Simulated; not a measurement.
A crystal relaxed with r2SCAN in a PAW code has space group Pm (No. 6) and a = 6.803 Å, b = 2.582 Å, c = 6.809 Å, β = 118.8°.

```json
{"atom": "Xx", "site": "1b", "x": "0.7717", "y": "0.5000", "z": "0.1635"}
{"atom": "C", "site": "1a", "x": "0.5688", "y": "0.0000", "z": "0.7598"}
{"atom": "C", "site": "1a", "x": "0.1952", "y": "0.0000", "z": "0.4179"}
{"atom": "Xx", "site": "1b", "x": "0.8270", "y": "0.5000", "z": "0.6065"}
{"atom": "C", "site": "1b", "x": "0.4002", "y": "0.5000", "z": "0.2239"}
{"atom": "C", "site": "1a", "x": "0.2402", "y": "0.0000", "z": "0.8316"}
{"atom": "N", "site": "1b", "x": "0.6461", "y": "0.5000", "z": "0.3256"}
{"atom": "N", "site": "1a", "x": "0.3306", "y": "0.0000", "z": "0.6732"}
{"atom": "N", "site": "1b", "x": "0.0573", "y": "0.5000", "z": "0.3525"}
{"atom": "N", "site": "1a", "x": "0.6999", "y": "0.0000", "z": "0.9951"}
{"atom": "N", "site": "1a", "x": "0.3177", "y": "0.0000", "z": "0.2864"}
{"atom": "N", "site": "1b", "x": "0.6254", "y": "0.5000", "z": "0.6818"}
{"atom": "N", "site": "1a", "x": "0.0009", "y": "0.0000", "z": "0.7075"}
{"atom": "N", "site": "1b", "x": "0.3189", "y": "0.5000", "z": "0.9749"}
```

r2SCAN gives an indirect gap of 3.05 eV, from Γ–Z (0.25 of the way from Γ) to D; the least direct gap is 3.09 eV at Γ. A second conduction valley, at Γ, lies only 37 meV higher, so their order isn't settled. The HSE06 gap is indirect, 4.01 eV (Γ to C₂), below the direct gap of 4.18 eV at Γ. A second conduction valley, at D, lies only 24 meV higher, so their order isn't settled. Meshes: r2SCAN 4×10×4, HSE06 4×6×4. r2SCAN's ε∞ is 4.8, 4.9 and 4.9 along x, y and z.

Question: Which element is Xx?
A. Sn
B. Pb
C. Si
D. Ge

Answer: C. Xx is Si: SiC2N4 on the sites of β-Si3N4 (relaxed group Pm). Si is surrounded by 4 N at 1.64–1.74 Å; C is surrounded by 4 N at 1.41–1.51 Å; C is surrounded by 4 N at 1.49–1.53 Å; Si is surrounded by 4 N at 1.66–1.70 Å; C is surrounded by 4 N at 1.47–1.55 Å; C is surrounded by 4 N at 1.43–1.55 Å; N is surrounded by 1 C at 1.47 Å and 2 Si at 1.69–1.70 Å; N is surrounded by 3 C at 1.43–1.53 Å (further sites aren't listed).

Spin-unpolarised throughout. Whether this structure exists isn't addressed.

Where an edge lies off the special points, it is a point of the mesh or the k point where a search put PBE's edge or least direct gap, reused for the other functionals, whose own edges may lie a little apart.

The meshes of the hybrids are coarse, so their gaps aren't converged to the digits shown.

For a response run the program warns that the ground state's bands aren't all converged, so ε∞ carries an extra error.

Time and hardware: 7 timed runs behind this (inputs of 14 atoms) needed 6.9 s to 2.9 min of wall time each (median 95 s), on one NVIDIA H100 GPU, with 2 threads of AMD EPYC 7R13 (Zen 3). Of these: r2SCAN single point, 6.9 s; PBE band structure, 14 s; r2SCAN relaxation, 34 s; PBE relaxation, 95 s; HSE06 single point, 2.7 min. The times give a sense of scale, and aren't a controlled comparison. The hosts were shared, and the program was a development build.
